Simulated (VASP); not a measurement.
# TePt (F-43m) in VASP: further runs, part 3 of 3

VASP 6.6.1. Earlier steps stand in the parts before.

## (6) Phonons, PBE

File POSCAR:

```
TePt
1.0
    0.0000000000      3.2450425500      3.2450425500
    3.2450425500      0.0000000000      3.2450425500
    3.2450425500      3.2450425500      0.0000000000
Pt Te
1 1
Direct
    0.0000000000      0.0000000000      0.0000000000
    0.2500000000      0.2500000000      0.2500000000
```

File INCAR.step1:

```
SYSTEM = TePt
PREC = Accurate
ENCUT = 600
EDIFF = 1E-8
ISMEAR = 0
SIGMA = 0.02
LREAL = .False.
LASPH = .True.
NELM = 100
ALGO = Normal
ISIF = 3
LWAVE = .False.
LCHARG = .False.
GGA = PE
IBRION = 2
NSW = 40
EDIFFG = -0.002
```

File INCAR.step2:

```
SYSTEM = TePt
PREC = Accurate
ENCUT = 600
EDIFF = 1E-8
ISMEAR = 0
SIGMA = 0.02
LREAL = .False.
LASPH = .True.
NELM = 100
ALGO = Normal
ISIF = 2
LWAVE = .False.
LCHARG = .False.
GGA = PE
IBRION = 6
NFREE = 2
POTIM = 0.015
NSW = 1
```

File KPOINTS:

```
regular mesh
0
Gamma
  5 5 5
  0 0 0
```

Potentials or basis: VASP PAW PBE potentials, release 64 (Pt, Te).

Launch:

```console
cat potpaw_PBE.64/Pt/POTCAR potpaw_PBE.64/Te/POTCAR > POTCAR
cp INCAR.step1 INCAR
mpirun -np 1 vasp_std > vasp.out
cp CONTCAR POSCAR
cp INCAR.step2 INCAR
mpirun -np 1 vasp_std > vasp.out
```

OUTCAR:

```text
SYSTEM = TePt
   PREC = Accurate
   ENCUT = 600
   EDIFF = 1E-8
   ISMEAR = 0
   LREAL = .False.
   LASPH = .True.
   NELM = 100
   ISIF = 2
   GGA = PE
   IBRION = 6
   NFREE = 2
   POTIM = 0.015
   NSW = 1

 ion  position               nearest neighbor table
   1  0.000  0.000  0.000-   2 2.61   2 2.61   2 2.61   2 2.61
   2  0.250  0.250  0.250-   1 2.61   1 2.61   1 2.61   1 2.61

  LATTYP: Found a face centered cubic cell.
 ALAT       =     6.0368071390

  Lattice vectors:

 A1 = (   0.0000000000,   3.0184035695,   3.0184035695)
 A2 = (   3.0184035695,   0.0000000000,   3.0184035695)
 A3 = (   3.0184035695,   3.0184035695,   0.0000000000)

[... 690 lines left out ...]
  --------------------------------------------------------------------------------------
  -------------------------------------------------------------------------------------
  Total       -0.0061005     -0.0146686     -0.0146686      0.0000000      0.1871120      0.0000000
  in kB       -0.1777112     -0.4273049     -0.4273049      0.0000000      5.4506748      0.0000000
  external PRESSURE =      -0.3441070 kB  Pullay stress =       0.0000000 kB
[... 17 lines left out ...]
  FREE ENERGIE OF THE ION-ELECTRON SYSTEM (eV)
  ---------------------------------------------------
  free  energy   TOTEN  =        -9.3890607569 eV

  energy  without entropy=       -9.3865034036  energy(sigma->0) =       -9.38778208

 INTERNAL STRAIN TENSORS FROM DISPLACED ATOMS
 ============================================

 INTERNAL STRAIN TENSOR FOR ION    1 for displacements in x,y,z  (eV/Angst):
          X           Y           Z          XY          YZ          ZX
  --------------------------------------------------------------------------------
  x    -0.00000     0.00000     0.00000     0.00000    12.47565     0.00000
  y     0.00000    -0.00000     0.00000     0.00000     0.00000    12.47565
  z     0.00000     0.00000    -0.00000    12.47565     0.00000     0.00000

 INTERNAL STRAIN TENSOR FOR ION    2 for displacements in x,y,z  (eV/Angst):
          X           Y           Z          XY          YZ          ZX
  --------------------------------------------------------------------------------
  x     0.00000     0.00000     0.00000     0.00000   -12.47531     0.00000
  y     0.00000     0.00000     0.00000     0.00000     0.00000   -12.47531
  z     0.00000     0.00000     0.00000   -12.47531     0.00000     0.00000

 Eigenvectors and eigenvalues of the dynamical matrix
 ----------------------------------------------------

   1 f  =    2.128349 THz    13.372809 2PiTHz   70.994068 cm-1     8.802139 meV
             X         Y         Z           dx          dy          dz
      0.000000  0.000000  0.000000    -0.629299    0.000000    0.000000
      1.509202  1.509202  1.509202     0.777164   -0.000000    0.000000
[... 21 lines left out ...]
   6 f/i=    0.001259 THz     0.007911 2PiTHz    0.042000 cm-1     0.005207 meV
             X         Y         Z           dx          dy          dz
      0.000000  0.000000  0.000000    -0.019774   -0.375378   -0.680209
      1.509202  1.509202  1.509202    -0.016012   -0.303958   -0.550791

 ELASTIC MODULI CONTR FROM IONIC RELAXATION (kBar)
 Direction    XX          YY          ZZ          XY          YZ          ZX
 --------------------------------------------------------------------------------
 XX          -0.0000     -0.0000      0.0000     -0.0000      0.0000      0.0000
 YY          -0.0000     -0.0000      0.0000     -0.0000     -0.0000      0.0000
 ZZ           0.0000      0.0000     -0.0000      0.0000      0.0000      0.0000
 XY          -0.0000     -0.0000      0.0000  -3170.1335      0.0000      0.0000
 YZ           0.0000     -0.0000      0.0000      0.0000  -3170.1335      0.0000
 ZX           0.0000      0.0000      0.0000      0.0000      0.0000  -3170.1335
 --------------------------------------------------------------------------------
```

OSZICAR.step1:

```text
N       E                     dE             d eps       ncg     rms          rms(c)
DAV:   1     0.813100779960E+02    0.81310E+02   -0.70575E+03   240   0.124E+03
DAV:   2    -0.491257630684E+01   -0.86223E+02   -0.79194E+02   292   0.197E+02
DAV:   3    -0.893150851344E+01   -0.40189E+01   -0.39127E+01   280   0.455E+01
[... 78 lines left out ...]
DAV:   7    -0.938960215001E+01    0.10936E-06   -0.18766E-07   248   0.367E-03    0.118E-03
DAV:   8    -0.938960211705E+01    0.32959E-07   -0.24921E-08   240   0.110E-03    0.611E-04
DAV:   9    -0.938960212916E+01   -0.12118E-07   -0.12059E-09   120   0.328E-04    0.498E-04
DAV:  10    -0.938960213994E+01   -0.10774E-07   -0.15834E-10   120   0.111E-04    0.152E-04
DAV:  11    -0.938960214384E+01   -0.39020E-08   -0.92746E-11   120   0.753E-05
   6 F= -.93896021E+01 E0= -.93882905E+01  d E =-.724277E-04
```

It took 2.7 min on 1 thread of Intel Xeon 6975P-C (Granite Rapids), shared host; peak memory 0.25 GiB.

What came out:

| Quantity | Value |
| --- | --- |
| Relaxed volume | 27.50 Å³/atom |
| Relaxed cell | a = 4.269 Å, b = 4.269 Å, c = 4.269 Å, α = 60.00°, β = 60.00°, γ = 60.00° |
| Space group after relaxing (to 0.05 Å) | F-43m (No. 216) |
| Highest phonon frequency at Γ, LO-TO splitting left out | 71 cm⁻¹ |

Step by step:
```csv
step,energy change (eV),largest force (eV/Å),pressure (GPa),volume (Å³)
1,0.0000,0.0000,-10.19,68.34
2,-0.3250,0.0000,12.65,49.02
3,-0.5353,0.0000,-0.18,55.12
4,-0.5353,0.0000,0.19,54.88
5,-0.5353,0.0000,-0.18,55.13
6,-0.5353,0.0000,0.01,55.00
```

Final structure:
```
CELL_PARAMETERS angstrom
0.00000 3.01840 3.01840
3.01840 0.00000 3.01840
3.01840 3.01840 0.00000
ATOMIC_POSITIONS crystal
Pt 0.00000 0.00000 0.00000
Te 0.25000 0.25000 0.25000
```

Phonon frequencies in cm⁻¹ (negative: imaginary):
| q point | frequencies |
| --- | --- |
| (0.000, 0.000, 0.000) | 0 0 0 71 71 71 |

Caveat: the volume moved by over 15 % at a fixed basis, so the end points are rough. Spin-orbit coupling is left out, which matters for the levels of Pt, Te.

## (7) Overview

| task | cell | k mesh | cutoff (eV) | k mesh for the DOS | occupations for the DOS | gap on the mesh (eV) | pressure (GPa) |
| --- | --- | --- | --- | --- | --- | --- | --- |
| optical spectrum | as given | 7 × 7 × 7 | 520 | - | - | none | -10.6 |
| density of states | as given | 7 × 7 × 7 | 520 | 11 × 11 × 11 | tetrahedron | - | - |
| electric field gradients | as given | 7 × 7 × 7 | 520 | - | - | none | -10.6 |
| core levels | as given | 7 × 7 × 7 | 520 | - | - | none | -10.6 |
| phonons | relaxed | 5 × 5 × 5 | 600 | - | - | - | - |

Alike in all rows: level PBE; potentials or basis VASP PAW PBE potentials, release 64 (Pt, Te); no spin polarisation; smearing gaussian 0.02 eV.

Every run on the cell as given and a fine mesh finds a metal.

Caveats: spectra need much finer meshes, so this one isn't converged (some runs); independent-particle spectra lack excitons (some runs); the intraband (Drude) part of a metal's response may be missing (some runs); tetrahedron occupations give inexact forces and stress in metals (some runs); the volume moved by over 15 % at a fixed basis, so the end points are rough (some runs).

Absolute energies hang on the potentials; compare differences alone.
